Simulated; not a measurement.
# MnPd: the cost of one run

Method: DFT PBEsol, scalar-relativistic, plane waves, PAW.

**1. Starting point**

It takes space group Pm-3m (No. 221, cubic). Conventional cell: a = 3.110 Å, b = 3.110 Å, c = 3.110 Å, α = 90.00°, β = 90.00°, γ = 90.00°. Around Mn (site symmetry m-3m) lie 8 Pd at 2.69 Å. Around Pd (site symmetry m-3m) lie 8 Mn at 2.69 Å.

As a file:

```
Mn Pd
1.0
     3.11013    0.00000    0.00000
     0.00000    3.11013    0.00000
     0.00000    0.00000    3.11013
Mn Pd
1 1
Direct
  0.00000 0.00000 0.00000
  0.50000 0.50000 0.50000
```

The structure comes from the Materials Project (structure only).

(A quick probe on a coarse mesh, which set the mesh and smearing, is not shown.)

**3. Full relaxation**

Contents of input.yaml:

```yaml
crystal:
  lattice:
    - [3.11012508, 0.0, 0.0]
    - [0.0, 3.11012508, 0.0]
    - [0.0, 0.0, 3.11012508]
  atoms:
    - { symbol: Mn, position: [0.0, 0.0, 0.0], spin: 4.32 }
    - { symbol: Pd, position: [0.5, 0.5, 0.5], spin: 0.38 }
basis:
  ecutwfc: 520.0
kpoints:
  mp_grid: { grid: [14, 14, 14] }
hamiltonian:
  xc: pbesol
scf:
  occupations: { method: gaussian, width: 0.1 }
output:
  forces: true
  stress: true
  eigenvalues: true
  populations: true
  write_density: true
  write_potential: true
  elf: true
  volumetric_format: npy
magnetization:
  spin_polarized: true
relax:
  adjacent_minimum: "off"
  f_tol: 0.005
  max_steps: 80
  cell: { stress_tol: 0.05 }
```

Run with:

```console
dft run input.yaml --threads 2 --pin off --max-ram 4096MiB --backend cpu --events-out ev --progress --plain --runs-dir out
```

Q: Estimate wall time and peak memory on 2 threads of AMD EPYC 7R43 (Zen 3), shared host.

About 53 s, with a peak of 0.52 GiB.
